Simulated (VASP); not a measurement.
Wanted: the native input for a VASP 6.6.1 run.

```yaml
Task: single point
Functional: PBE
Potentials_or_basis: VASP PAW PBE potentials, release 64 (Ga_d, N)
Cutoff: 520 eV
k_mesh: 4 × 6 × 6
Occupations: gaussian, width 0.1 eV
Spin: no spin polarisation
Dipole_correction: no
Further_INCAR_settings: ALGO = Fast; EDIFF = 1e-06; NBANDS = 46
```

The structure of GaN lies in POSCAR:

```
GaN
1.0
    5.9516609400      0.0000000000      0.0000000000
    0.0000000000      3.3887979800      0.0000000000
    0.0000000000      0.0000000000      3.2087323100
Ga N
4 4
Direct
    0.7500000000      0.0000000000      0.3554073800
    0.0000000000      0.5000000000      0.0000000000
    0.2500000000      0.0000000000      0.6445926200
    0.5000000000      0.5000000000      0.0000000000
    0.7500000000      0.5000000000      0.6445926200
    0.0000000000      0.0000000000      0.0000000000
    0.2500000000      0.5000000000      0.3554073800
    0.5000000000      0.0000000000      0.0000000000
```

The cell was built by a generator and needn't be a form met in nature.

The input as run:

INCAR

```
PREC = Accurate
ENCUT = 520
EDIFF = 1E-6
ISMEAR = 0
SIGMA = 0.1
LREAL = F
LASPH = T
NELM = 100
ALGO = Fast
ISIF = 2
LWAVE = F
LCHARG = T
GGA = PE
LELF = T
LVHAR = T
NBANDS = 46
```

KPOINTS

```
Automatic mesh
0
Gamma
  4 6 6
```

Potentials or basis: VASP PAW PBE potentials, release 64 (Ga_d, N).

The run is started by

```sh
$ cat potpaw_PBE.64/Ga_d/POTCAR potpaw_PBE.64/N/POTCAR > POTCAR
$ mpirun -np 1 vasp_std > vasp.out
```

Results of the run:

```
Pressure               : 107.0 GPa
Largest force          : 5.295 eV/Å
Band gap on the k mesh : 0.76 eV, indirect (least direct gap 0.80 eV)
```

Caveat: the pressure on the cell as given is tens of GPa; forces of over 1 eV/Å show positions far from the minimum, so gaps and moduli don't describe the material at rest.

Run time: 68 s on 1 thread of Intel(R) Xeon(R) 6975P-C (Granite Rapids), on a shared host, peak memory 0.24 GiB.
